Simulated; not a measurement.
# SrMg2N2: the cost of one run

Program: an electronic-structure code. Level of theory: DFT LDA, scalar-relativistic, plane waves, PAW. These are calculated values, not measurements.

1 further run of the same task is left out (it didn't finish).

**1. The system as given**

Symmetry: P-3m1, No. 164, trigonal system. Conventional cell: a = 3.644 Å, b = 3.644 Å, c = 6.400 Å, α = 90.00°, β = 90.00°, γ = 120.00°. Around Sr (site symmetry -3m) lie 6 N at 2.76 Å and 6 Mg at 3.16 Å. Mg (site symmetry 3m) has 4 N at 2.18 to 2.25 Å as nearest neighbours. N (site symmetry 3m) has 4 Mg at 2.18 to 2.25 Å and 3 Sr at 2.76 Å as nearest neighbours.

Coordinates:

```xyz
5
Lattice="3.6436 0.0000 0.0000 -1.8218 3.1555 0.0000 0.0000 0.0000 6.3998" Properties=species:S:1:pos:R:3 pbc="T T T"
Sr    0.0000    0.0000    3.1999
Mg    1.8218    1.0518    5.5589
Mg    0.0000    2.1036    0.8409
N     1.8218    1.0518    1.4114
N     0.0000    2.1036    4.9884
```

Source of the structure: the Materials Project (structure only).

**2. Probe: one point at the start**

The input, input.yaml:

```yaml
crystal:
  lattice:
    - [3.6436062783, 0.0, 0.0]
    - [-1.8218031391, 3.1554555984, 0.0]
    - [0.0, 0.0, 6.399763]
  atoms:
    - { symbol: Sr, position: [0.0, 0.0, 0.5] }
    - { symbol: Mg, position: [0.66666667, 0.33333333, 0.868604] }
    - { symbol: Mg, position: [0.33333333, 0.66666667, 0.131396] }
    - { symbol: "N", position: [0.66666667, 0.33333333, 0.220537] }
    - { symbol: "N", position: [0.33333333, 0.66666667, 0.779463] }
basis:
  ecutwfc: 420
kpoints:
  mp_grid: { grid: [6, 6, 4] }
hamiltonian:
  xc: lda
scf:
  occupations: { method: gaussian, width: 0.1 }
output:
  forces: true
  stress: true
  eigenvalues: true
```

Launch:

```
> dft run input.yaml --threads 1 --pin off --max-ram 1228MiB --backend cpu --events-out ev --progress --plain --runs-dir out
```

What time and memory should one allow on 1 thread of an Arm CPU, shared host?

About 2.8 s, with a peak of 0.32 GiB.
